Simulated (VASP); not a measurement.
# Si (Fm-3m) in VASP: further runs

The runs below take Si through relaxation of cell and atoms, with PBEsol.

All numbers are computed with VASP 6.6.1; they aren't measurements. Logs are shortened: lines on timing, memory, paths and dates and some standing lists are left out, and cuts for length are marked.

**1. Starting point**

It takes space group Fm-3m (No. 225, cubic). Conventional cell: a = 3.822 Å, b = 3.822 Å, c = 3.822 Å, α = 90.00°, β = 90.00°, γ = 90.00°. Si (site symmetry m-3m) is surrounded by 12 Si at 2.70 Å.

The cell was built by a generator and needn't be a form met in nature.

**2. Relaxation of cell and atoms, PBEsol**

INCAR reads:

```
  PREC = Accurate
  ENCUT = 600
  EDIFF = 1E-6
  ISMEAR = 1
  SIGMA = 0.1
  LREAL = F
  LASPH = T
  NELM = 80
  ALGO = Normal
  ISIF = 3
  LWAVE = F
  LCHARG = F
  GGA = PS
  IBRION = 2
  NSW = 90
  EDIFFG = -0.01
```

KPOINTS reads:

```
Automatic mesh
0
Gamma
  16 16 16
```

POSCAR reads:

```
Si
1.0
    0.0000000000      1.9108305400      1.9108305400
    1.9108305400      0.0000000000      1.9108305400
    1.9108305400      1.9108305400      0.0000000000
Si
1
Direct
    0.0000000000      0.0000000000      0.0000000000
```

Potentials or basis: VASP PAW PBE potentials, release 64 (Si).

Started as:

```bash
cat potpaw_PBE.64/Si/POTCAR > POTCAR
mpirun -np 1 vasp_std > vasp.out
```

OUTCAR:

```text
PREC = Accurate
   ENCUT = 600
   EDIFF = 1E-6
   ISMEAR = 1
   LREAL = F
   LASPH = T
   NELM = 80
   ISIF = 3
   GGA = PS
   IBRION = 2
   NSW = 90
   EDIFFG = -0.01

 ion  position               nearest neighbor table
   1  0.000  0.000  0.000-

  LATTYP: Found a face centered cubic cell.
 ALAT       =     3.8216610800

  Lattice vectors:

 A1 = (   0.0000000000,   1.9108305400,   1.9108305400)
 A2 = (   1.9108305400,   0.0000000000,   1.9108305400)
 A3 = (   1.9108305400,   1.9108305400,   0.0000000000)

Analysis of symmetry for initial positions (statically):
=====================================================================
 Subroutine PRICEL returns:
 Original cell was already a primitive cell.

 Routine SETGRP: Setting up the symmetry group for a
 face centered cubic supercell.

 Subroutine GETGRP returns: Found 48 space group operations
 (whereof 48 operations were pure point group operations)
 out of a pool of 48 trial point group operations.

The static configuration has the point symmetry O_h .

Analysis of symmetry for dynamics (positions and initial velocities):
=====================================================================
 Subroutine PRICEL returns:
 Original cell was already a primitive cell.

 Routine SETGRP: Setting up the symmetry group for a
 face centered cubic supercell.

 Subroutine GETGRP returns: Found 48 space group operations
 (whereof 48 operations were pure point group operations)
 out of a pool of 48 trial point group operations.

The dynamic configuration has the point symmetry O_h .

 Subroutine INISYM returns: Found 48 space group operations
 (whereof 48 operations are pure point group operations),
 and found     1 'primitive' translations

----------------------------------------------------------------------------------------

                                     Primitive cell

  volume of cell :      13.9539

  direct lattice vectors                    reciprocal lattice vectors
     0.000000000  1.910830540  1.910830540    -0.261666322  0.261666322  0.261666322
     1.910830540  0.000000000  1.910830540     0.261666322 -0.261666322  0.261666322
     1.910830540  1.910830540  0.000000000     0.261666322  0.261666322 -0.261666322

  length of vectors
     2.702322465  2.702322465  2.702322465     0.453219365  0.453219365  0.453219365

  position of ions in fractional coordinates (direct lattice)
     0.000000000  0.000000000  0.000000000

  ion indices of the primitive-cell ions
   primitive index   ion index
                 1           1

----------------------------------------------------------------------------------------

 KPOINTS: Automatic mesh

Automatic generation of k-mesh.
 Grid dimensions read from file:
 generate k-points for:   16   16   16

 Generating k-lattice:

  Cartesian coordinates                     Fractional coordinates (reciprocal lattice)
    -0.016354145  0.016354145  0.016354145     0.062500000  0.000000000  0.000000000
     0.016354145 -0.016354145  0.016354145     0.000000000  0.062500000  0.000000000
     0.016354145  0.016354145 -0.016354145     0.000000000  0.000000000  0.062500000

  Length of vectors
     0.028326210  0.028326210  0.028326210

  Shift w.r.t. Gamma in fractional coordinates (k-lattice)
     0.000000000  0.000000000  0.000000000

 Subroutine IBZKPT returns following result:
 ===========================================

 Found    145 irreducible k-points:

 Following reciprocal coordinates:
            Coordinates               Weight
  0.000000  0.000000  0.000000      1.000000
  0.062500  0.000000  0.000000      8.000000
  0.125000  0.000000  0.000000      8.000000
  0.187500  0.000000  0.000000      8.000000
  0.250000  0.000000  0.000000      8.000000
  0.312500  0.000000  0.000000      8.000000
[... 16 lines left out ...]
 -0.125000  0.062500  0.000000     24.000000
 -0.062500  0.062500  0.000000     12.000000
 [... further k-points ...]
   k-points           NKPTS =    145   k-points in BZ     NKDIM =    145   number of bands    NBANDS=      6
   number of dos      NEDOS =    301   number of ions     NIONS =      1
   total plane-waves  NPLWV =  13824
   dimension x,y,z NGX =    24 NGY =   24 NGZ =   24
   dimension x,y,z NGXF=    48 NGYF=   48 NGZF=   48
   ions per type =               1
   NGX,Y,Z   is equivalent  to a cutoff of  14.76, 14.76, 14.76 a.u.
   NGXF,Y,Z  is equivalent  to a cutoff of  29.53, 29.53, 29.53 a.u.
 SYSTEM =  unknown system
   PREC   = accura    normal or accurate (medium, high low for compatibility)
   ISTART =      0    job   : 0-new  1-cont  2-samecut
   ICHARG =      2    charge: 1-file 2-atom 10-const
   ISPIN  =      1    spin polarized calculation?
   LNONCOLLINEAR =      F non collinear calculations
   LSORBIT =      F    spin-orbit coupling
   LASPH  =      T    aspherical Exc in radial PAW
   ENCUT  =  600.0 eV  44.10 Ry    6.64 a.u.   5.40  5.40  5.40*2*pi/ulx,y,z
   NELM   =     80;   NELMIN=  2; NELMDL= -5     # of ELM steps
   EDIFF  = 0.1E-05   stopping-criterion for ELM
   LREAL  =      F    real-space projection
   EDIFFG = -.1E-01   stopping-criterion for IOM
   NSW    =     90    number of steps for IOM
   IBRION =      2    ionic relax: 0-MD 1-quasi-New 2-CG
   NFREE  =      1    steps in history (QN), initial steepest desc. (CG)
   ISIF   =      3    stress and relaxation
   ISYM   =      2    0-nonsym 1-usesym 2-fastsym
   POTIM  = 0.5000    time-step for ionic-motion
   TEBEG  =    0.0;   TEEND  =   0.0 temperature during run
   PSTRESS=    0.0 pullay stress
   NELECT =       4.0000    total number of electrons
   NUPDOWN=      -1.0000    fix difference up-down
   EMIN   =  10.00;   EMAX   =-10.00  energy-range for DOS
   EFERMI =   0.00;   METHOD = LEGACY
   ISMEAR =     1;   SIGMA  =   0.10  broadening in eV -4-tet -1-fermi 0-gaus
   EFERMI_NEDOS =   21; number of points for ismear=-14 and -15
   IALGO  =     38    algorithm
   IMIX   =      4    mixing-type and parameters
     AMIX     =   0.40;   BMIX     =  1.00
     AMIX_MAG =   1.60;   BMIX_MAG =  1.00
  volume/ion in A,a.u.               =      13.95        94.17
  Fermi-wavevector in a.u.,A,eV,Ry     =   1.079434  2.039834 15.853198  1.165177
  Thomas-Fermi vector in A             =   2.215399
   LORBIT       =      0    0 simple, 1 ext, 2 COOP (PROOUT), +10 PAW based schemes
   GGA     = PS    functional components
   LHFCALC =     F    Hartree Fock is set to
   AEXX    =    0.0000 exact exchange contribution
   IVDW    =     0    specifies the selected vdW correction
   LEPSILON=     F    determine dielectric tensor
   LRPA    =     F    only Hartree local field effects (RPA)
 conjugate gradient relaxation of ions
 non-spin polarized calculation
 Methfessel and Paxton  Order N= 1 SIGMA  =   0.10
  energy-cutoff  :      600.00
  volume of cell :       13.95
 maximum number of plane-waves:       483
 NGX is ok and might be reduce to    24
   NGX = 11   NGY = 11   NGZ = 11

--------------------------------------- Ionic step        1  -------------------------------------------

 number of electron       4.0000000 magnetization

 Free energy of the ion-electron system (eV)
  ---------------------------------------------------
  ext. energy  EPLUGINS =         0.00000000
  ---------------------------------------------------
  free energy    TOTEN  =        -5.33914287 eV

  energy without entropy =       -5.33946323  energy(sigma->0) =       -5.33924966

------------------------ aborting loop because EDIFF is reached ----------------------------------------

  FORCE on cell =-STRESS in cart. coord.  units (eV):
  Direction    XX          YY          ZZ          XY          YZ          ZX
  --------------------------------------------------------------------------------------
  -------------------------------------------------------------------------------------
  Total        0.0616090      0.0616090      0.0616090      0.0000000      0.0000000     -0.0000000
  in kB        7.0738854      7.0738854      7.0738854      0.0000000      0.0000000     -0.0000000
  external PRESSURE =       7.0738854 kB  Pullay stress =       0.0000000 kB
[... 55 lines left out ...]
  energy  without entropy=       -5.3396216321  energy(sigma->0) =       -5.33943406

--------------------------------------- Ionic step        3  -------------------------------------------

 number of electron       4.0000000 magnetization

 Free energy of the ion-electron system (eV)
  ---------------------------------------------------
  ext. energy  EPLUGINS =         0.00000000
  ---------------------------------------------------
  free energy    TOTEN  =        -5.33935608 eV

  energy without entropy =       -5.33964892  energy(sigma->0) =       -5.33945369

 E-fermi :  10.5323     XC(G=0): -11.3641

 val. band max:       10.5300145752   @ k =   0.5000   0.3750   0.0000
 cond. band min:      10.5378045735   @ k =  -0.2500   0.1250   0.0000
 fundamental gap:      0.0077899983
 Fermi energy:        10.5322647922

 k-point     1 :       0.0000    0.0000    0.0000
  band No.  band energies     occupation
      1      -4.2145      2.00000
      2      21.9970      0.00000
      3      21.9970      0.00000
      4      21.9970      0.00000
      5      22.5548      0.00000
      6      22.5548      0.00000

 k-point     2 :       0.0625    0.0000    0.0000
  band No.  band energies     occupation
      1      -4.0984      2.00000
      2      19.8681      0.00000
      3      21.2894      0.00000
      4      21.2894      0.00000
      5      23.4079      0.00000
      6      23.4079      0.00000
[... 190 lines left out ...]
 k-point    24 :      -0.0625    0.0625    0.0000
  band No.  band energies     occupation
      1      -3.9051      2.00000
      2      18.8860      0.00000
      3      19.1752      0.00000
      4      22.0803      0.00000
      5      22.8543      0.00000
      6      24.1028      0.00000

 [... further k-points ...]

------------------------ aborting loop because EDIFF is reached ----------------------------------------

  FORCE on cell =-STRESS in cart. coord.  units (eV):
  Direction    XX          YY          ZZ          XY          YZ          ZX
  --------------------------------------------------------------------------------------
  -------------------------------------------------------------------------------------
  Total       -0.0000074     -0.0000074     -0.0000074      0.0000000      0.0000000     -0.0000000
  in kB       -0.0008415     -0.0008415     -0.0008415      0.0000000      0.0000000     -0.0000000
  external PRESSURE =      -0.0008415 kB  Pullay stress =       0.0000000 kB
[... 16 lines left out ...]
  FREE ENERGIE OF THE ION-ELECTRON SYSTEM (eV)
  ---------------------------------------------------
  free  energy   TOTEN  =        -5.3393560830 eV

  energy  without entropy=       -5.3396489152  energy(sigma->0) =       -5.33945369

 reached required accuracy - stopping structural energy minimisation
```

Run time: 13 s. Hardware: 1 thread of Intel Xeon Platinum 8488C (Sapphire Rapids), shared host; peak memory 0.13 GiB.

What came out:

```yaml
Free_energy: -5.3394 eV
Relaxed_volume: 14.05 Å³/atom
Relaxed_cell: a = 2.709 Å, b = 2.709 Å, c = 2.709 Å, α = 60.00°, β = 60.00°, γ = 60.00°
Space_group_after_relaxing_to_0.05_Å: Fm-3m (No. 225)
Energy_gained_by_relaxing: 0.2 meV/atom
Ionic_steps: 3
Pressure_after_relaxing: 0.0 GPa
Band_gap_on_the_k_mesh: none (metal or under the smearing width)
```

The path:
| step | energy change (eV) | largest force (eV/Å) | pressure (GPa) | volume (Å³) |
| --- | --- | --- | --- | --- |
| 1 | 0.0000 | 0.0000 | 0.71 | 13.95 |
| 2 | -0.0002 | 0.0000 | -0.19 | 14.08 |
| 3 | -0.0002 | 0.0000 | 0.00 | 14.05 |

Final structure:
```
Si
1.0
     0.00000    1.91528    1.91528
     1.91528    0.00000    1.91528
     1.91528    1.91528    0.00000
Si
1
Direct
  0.00000 0.00000 0.00000
```

Levels at points of the mesh, in eV from the Fermi level:
```csv
k point,band 1,band 2,band 3,band 4,band 5,band 6
"(0.00, 0.00, 0.00)",-14.75,11.46,11.46,11.46,12.02,12.02
"(0.50, 0.00, 0.00)",-7.71,-7.17,8.81,8.81,10.91,10.91
"(0.50, 0.50, 0.00)",-5.52,-4.55,3.25,3.25,4.33,6.95
```

Caveat: the PAW data sets were made with another functional, which shifts forces and pressure a little.

**3. Relaxation of cell and atoms, PBEsol**

This run uses another cell than the first one, of 14.05 Å³/atom, 1.007 times its volume.

Edit INCAR of step 2 so:

```diff
@@ -2,3 +2,3 @@
   ENCUT = 600
-  EDIFF = 1E-6
+  EDIFF = 1E-7
   ISMEAR = 1
@@ -15,2 +15,2 @@
   NSW = 90
-  EDIFFG = -0.01
+  EDIFFG = -0.005
```

KPOINTS is that of step 2.

POSCAR reads:

```
Si                                      
1.0
    0.0000000000      1.9152827477      1.9152827477
    1.9152827477      0.0000000000      1.9152827477
    1.9152827477      1.9152827477     -0.0000000000
  Si            
     1
Direct
     0.0000000000000000    0.0000000000000000    0.0000000000000000
```

Potentials or basis: VASP PAW PBE potentials, release 64 (Si).

Started as:

```bash
cat potpaw_PBE.64/Si/POTCAR > POTCAR
mpirun -np 1 vasp_std > vasp.out
```

OUTCAR:

```text
PREC = Accurate
   ENCUT = 600
   EDIFF = 1E-7
   ISMEAR = 1
   LREAL = F
   LASPH = T
   NELM = 80
   ISIF = 3
   GGA = PS
   IBRION = 2
   NSW = 90
   EDIFFG = -0.005

 ion  position               nearest neighbor table
   1  0.000  0.000  0.000-

  LATTYP: Found a face centered cubic cell.
 ALAT       =     3.8305654954

  Lattice vectors:

 A1 = (   0.0000000000,   1.9152827477,   1.9152827477)
 A2 = (   1.9152827477,   0.0000000000,   1.9152827477)
[... 401 lines left out ...]

------------------------ aborting loop because EDIFF is reached ----------------------------------------

  FORCE on cell =-STRESS in cart. coord.  units (eV):
  Direction    XX          YY          ZZ          XY          YZ          ZX
  --------------------------------------------------------------------------------------
  -------------------------------------------------------------------------------------
  Total        0.0000898      0.0000898      0.0000898     -0.0000000     -0.0000000      0.0000000
  in kB        0.0102441      0.0102441      0.0102441     -0.0000000     -0.0000000      0.0000000
  external PRESSURE =       0.0102441 kB  Pullay stress =       0.0000000 kB

 VOLUME and BASIS-vectors are now :
 -----------------------------------------------------------------------------
  energy-cutoff  :      600.00
  volume of cell :       14.05
      direct lattice vectors                 reciprocal lattice vectors
     0.000000000  1.915282748  1.915282748    -0.261058061  0.261058061  0.261058061
     1.915282748  0.000000000  1.915282748     0.261058061 -0.261058061  0.261058061
     1.915282748  1.915282748  0.000000000     0.261058061  0.261058061 -0.261058061

 POSITION                                       TOTAL-FORCE (eV/Angst)
 -----------------------------------------------------------------------------------
      0.00000      0.00000      0.00000         0.000000      0.000000      0.000000
 -----------------------------------------------------------------------------------
    total drift:                                0.000000      0.000000      0.000000

  FREE ENERGIE OF THE ION-ELECTRON SYSTEM (eV)
  ---------------------------------------------------
  free  energy   TOTEN  =        -5.3393598054 eV

  energy  without entropy=       -5.3396526304  energy(sigma->0) =       -5.33945741

 reached required accuracy - stopping structural energy minimisation
```

OSZICAR:

```text
N       E                     dE             d eps       ncg     rms          rms(c)
DAV:   1    -0.135297993631E+01   -0.13530E+01   -0.19496E+03  1848   0.577E+02
DAV:   2    -0.533286390815E+01   -0.39799E+01   -0.37012E+01  2508   0.465E+01
DAV:   3    -0.536571748399E+01   -0.32854E-01   -0.32800E-01  2160   0.463E+00
DAV:   4    -0.536575742511E+01   -0.39941E-04   -0.39941E-04  2526   0.176E-01
DAV:   5    -0.536575746830E+01   -0.43188E-07   -0.44074E-07  2118   0.371E-03    0.291E+00
DAV:   6    -0.534882159553E+01    0.16936E-01   -0.50777E-03  1968   0.406E-01    0.160E+00
DAV:   7    -0.533940575156E+01    0.94158E-02   -0.97959E-03  1884   0.564E-01    0.130E-01
DAV:   8    -0.533936017688E+01    0.45575E-04   -0.35627E-05  2622   0.612E-02    0.195E-02
DAV:   9    -0.533936031548E+01   -0.13860E-06   -0.38784E-07  2004   0.491E-03    0.126E-03
DAV:  10    -0.533935985571E+01    0.45977E-06   -0.20714E-08  1824   0.928E-04    0.118E-03
DAV:  11    -0.533935980544E+01    0.50268E-07   -0.41354E-10  1140   0.199E-04
   1 F= -.53393598E+01 E0= -.53394574E+01  d E =-.533936E+01
```

Wall time 6.5 s (1 thread of Intel Xeon Platinum 8488C (Sapphire Rapids), shared host); peak memory 0.14 GiB.

What came out:

```yaml
Free_energy: -5.3394 eV
Pressure_after_relaxing: 0.0 GPa
Band_gap_on_the_k_mesh: none (metal or under the smearing width)
```

Final structure:
```
Si
1.0
     0.00000    1.91528    1.91528
     1.91528    0.00000    1.91528
     1.91528    1.91528    0.00000
Si
1
Direct
  0.00000 0.00000 0.00000
```

Caveat: the relaxation stopped at its first step, so nothing moved; the PAW data sets were made with another functional, which shifts forces and pressure a little.
